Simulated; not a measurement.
**Si$_{5}$GeC$_{6}$: computed properties**

The calculation used DFT PBE, scalar-relativistic, plane waves, PAW.

Cutoff 420 eV; k points 12×12×2 on the computed 12-atom cell (Γ-centred); Gaussian smearing, width 0.02 eV; no spin polarisation.

The structure is relaxed at this level of theory with its symmetry kept, and needn't be the ground state of this composition.

```
CELL_PARAMETERS angstrom
3.11780 0.00000 0.00000
-1.55890 2.70010 0.00000
0.00000 0.00000 15.36523
ATOMIC_POSITIONS crystal
Si 0.33333 0.66667 0.00529
Si 0.33333 0.66667 0.33508
Si 0.33333 0.66667 0.66459
Si 0.66667 0.33333 0.17021
Si 0.66667 0.33333 0.49995
Ge 0.66667 0.33333 0.83449
C 0.33333 0.66667 0.12952
C 0.33333 0.66667 0.45924
C 0.33333 0.66667 0.78789
C 0.66667 0.33333 0.29437
C 0.66667 0.33333 0.62409
C 0.66667 0.33333 0.96528
```

| Property | Result |
| --- | --- |
| Space group | P3m1 (No. 156) |
| Volume per atom | 10.78 Å³ |
| Formation energy from the elements' standard states (uncorrected) | -0.082 eV/atom |
| Kohn–Sham band gap | 2.16 eV |
| Orbital (Löwdin) character of the top 1 eV of the valence band | C 2p 84 %, Si 3p 8 % |
| Orbital (Löwdin) character of the lowest 1 eV of the conduction band | Si 3p 39 %, C 2s 16 %, C 2p 12 %, Si 3s 8 %, unprojected 18 % |

The cell was found from a structure generator's guess, not taken from experiment. Kohn–Sham gaps at this level usually fall short of measured ones. Löwdin shares on free-atom orbitals overweight diffuse shells in the empty bands.

Wall times with 12 atoms in the input, where recorded: PBE cell relaxation, 2.6 min; PBE single point, 3.3 min. They ran on one thread of AMD EPYC (Zen 3). Launch command: `dft run input.yaml --threads 1 --pin off --max-ram 2560MiB --backend cpu --events-out ev --progress --plain --runs-dir out`. The times give a sense of scale, and aren't a controlled comparison. The hosts were shared, so the times are rough. The program was a development build.
